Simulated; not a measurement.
input.yaml

```yaml
crystal:
  lattice:
    - [4.2620874708, 0.0, 0.0]
    - [-2.1310437354, 3.6910760229, 0.0]
    - [0.0, 0.0, 2.3093744464]
  atoms:
    - { symbol: Cr, position: [1.0, 0.0, 0.0] }
    - { symbol: Cr, position: [0.3333333333, 0.6666666667, 0.5] }
    - { symbol: Cr, position: [0.6666666667, 0.3333333333, 0.5] }
hamiltonian:
  xc: rpbe
  pseudopotentials:
    kind: paw
    paw:
      Cr: "pseudopotentials/Cr.paw"
basis:
  ecutwfc: 420
  fft_grid_basis: typed
kpoints:
  mp_grid: { grid: [11, 11, 18], shift: [0, 0, 0] }
magnetization:
  spin_polarized: false
scf:
  occupations: { method: fermi_dirac, width: 0.1 }
output:
  write_density: true
  write_potential: true
  elf: true
  volumetric_format: npy
```

Terminal output

```
Engine: dft, x86_64-unknown-linux-gnu
Pseudopotentials: kind: paw
Pseudopotential: Cr, paw, valence charge 14, recommended cutoff 420 eV (normal) 
Functional definition: RPBE
  parameter kappa = 0.804
  parameter beta = 0.06672455060314922
  exchange = rpbe_x(kappa = kappa, mu = beta*pi^2/3)
  correlation = pbe_c(beta = beta)
Crystal: 3 atoms, lattice volume = 36.330 Å³
Basis set: ecut = 420 eV, 685 PW (Γ)
Bands: 26, of which v1, the nominal top of the filled ones, is band 21 counted from 1 (20 counted from 0)
Symmetry: 24 space group operations
Space group: P6/mmm (ITA 191), of the structure as read, at distance tolerance 3.3e-5 Å
k-points: 160 of 2178
Non-local potential: Cr, projectors of the file, l = 0: 3, l = 1: 2, l = 2: 3, l = 3: 1
PAW form: soft (Blöchl's): semilocal exchange-correlation on the pseudo side does not see the compensation charge
PAW frozen core: Cr, regenerated for the run's functional, and the local potential with it (the file was generated under x = pbe(κ = 0.804, μ = 0.2195149727645171), c = pbe(β = 0.06672455060314922))
PAW one-centre angular grid: Cr, 590 points (default); XC on 64 Gauss nodes
Initial density: superposition of atomic densities (neutral atoms: chi_scale 0, normalization atom), corrected by the library's trained network
Initial wavefunctions: pseudopotential atomic-orbital guess
Functional: x = rpbe, c = pbe(β = 0.06672455060314922)
SCF iter   1: F=—  HF=-10145.748292 eV  |F-HF|=—  |Δ(HF+E_count)|=         —  Δρ=2.29e-2  dr2=2.67e-1  ethr=1.77e-3  ⟨swp⟩=3.4  Hψ=12713  notcnv=0
SCF iter   2: F=—  HF=-10145.740676 eV  |F-HF|=—  |Δ(HF+E_count)|=   7.62e-3  Δρ=1.51e-2  dr2=1.29e-1  ethr=6.36e-4  ⟨swp⟩=2.0  Hψ=5868  notcnv=0
SCF iter   3: F=—  HF=-10145.737072 eV  |F-HF|=—  |Δ(HF+E_count)|=   3.60e-3  Δρ=5.33e-3  dr2=7.92e-3  ethr=3.07e-4  ⟨swp⟩=1.7  Hψ=4364  notcnv=0
SCF iter   4: F=—  HF=-10145.734850 eV  |F-HF|=—  |Δ(HF+E_count)|=   2.22e-3  Δρ=7.43e-4  dr2=1.82e-4  ethr=1.89e-5  ⟨swp⟩=3.0  Hψ=8698  notcnv=0
SCF iter   5: F=—  HF=-10145.734886 eV  |F-HF|=—  |Δ(HF+E_count)|=   3.58e-5  Δρ=2.61e-4  dr2=1.85e-5  ethr=4.35e-7  ⟨swp⟩=2.0  Hψ=5378  notcnv=0
SCF iter   6: F=—  HF=-10145.734891 eV  |F-HF|=—  |Δ(HF+E_count)|=   4.92e-6  Δρ=6.86e-5  dr2=1.21e-6  ethr=4.39e-8  ⟨swp⟩=2.1  Hψ=5488  notcnv=0
SCF iter   7: F=-10145.734891 eV  HF=-10145.734891 eV  |F-HF|=2.90e-8  |Δ(HF+E_count)|=   2.04e-8  Δρ=1.12e-5  dr2=3.18e-8  ethr=2.38e-10  ⟨swp⟩=1.3  Hψ=10513  notcnv=0
SCF 1 converged in 7 iterations: F = -10145.734891 eV  dr2 = 3.18e-8
SCF converged after 7 iterations
Free energy (F): -10145.734891 eV
Harris-Foulkes:  -10145.734891 eV  (|F-HF|=2.90e-8)
Internal energy: -10145.575140 eV  (E = F + TS)
E sigma→0 (E₀):  -10145.655016 eV
Entropy (-TS):   -0.159751 eV (-53.250 meV/atom)
Fermi energy:    18.453538 eV
--- Per-component energies (eV) ---
  E_band       = -468.342784
  E_kinetic    = 1029.440034
  E_local      = -3685.664316  (includes V_loc(G=0)·N_el)
  E_nonlocal   = 234.497735
  E_hartree    = 1603.468073
  E_xc         = -419.801479
  E_vxc        = -534.749415  (∫ρ·V_xc dr)
  E_paw        = -3599.196011  (= ΣΔE_a)
  E_vpaw       = -718.810365  (= ΣTr[D̂ρ^β])
  E_aug_tail   = 0.001240  (compensation charges beyond the density's cutoff)
  E_ewald      = -5308.168088
  E_core_change = -0.152329  (= ΣΔE_core)
  E_smearing   = -0.159751  (= −TS)
  E_closure    = -0.000000  (closes the sum)
  Σ components = -10145.734891   (vs F -10145.734891, Δ=0.00e0)
--- Band table (eV; the first three rows and the last of 160) ---
  k-point 0: bands = ["-53.4090", "-53.2817", "-53.1855", "-24.7142", "-24.7142", "-24.6860", "-24.6860", "-24.1929", "-24.1929", "-24.1214", "-24.0067", "-23.9644", "10.8112", "14.8804", "16.2486", "16.3494", "16.3494", "16.4127", "16.4127", "16.6915", "18.1489", "18.1489", "19.7370", "19.7370", "19.7846", "19.7846"]
  k-point 1: bands = ["-53.4029", "-53.2771", "-53.1803", "-24.7097", "-24.7097", "-24.6800", "-24.6800", "-24.1915", "-24.1915", "-24.1547", "-24.0422", "-23.9973", "10.9136", "14.9857", "16.3142", "16.3142", "16.3871", "16.3879", "16.3879", "16.7959", "18.1553", "18.1553", "19.6738", "19.6738", "19.7543", "19.7543"]
  k-point 2: bands = ["-53.3851", "-53.2641", "-53.1653", "-24.6969", "-24.6969", "-24.6626", "-24.6626", "-24.2502", "-24.1876", "-24.1876", "-24.1437", "-24.0914", "11.2139", "15.2860", "16.2042", "16.2042", "16.3122", "16.3122", "16.7931", "17.1071", "18.1744", "18.1744", "19.4921", "19.4921", "19.6899", "19.6899"]
  k-point 159: bands = ["-53.1895", "-53.0836", "-53.0701", "-25.2047", "-25.1121", "-25.0896", "-24.5747", "-24.4507", "-24.4423", "-24.3917", "-24.3389", "-24.1130", "14.2388", "15.4049", "15.6620", "15.7622", "16.0438", "16.8073", "17.8430", "18.1290", "18.2096", "18.3490", "18.7181", "20.6870", "20.8183", "21.0784"]
```

The run behind this (3 atoms in its input) took 2.1 s of wall time on 2 threads of Intel Xeon 6975P-C (Granite Rapids). The host was shared, and the program was a development build.
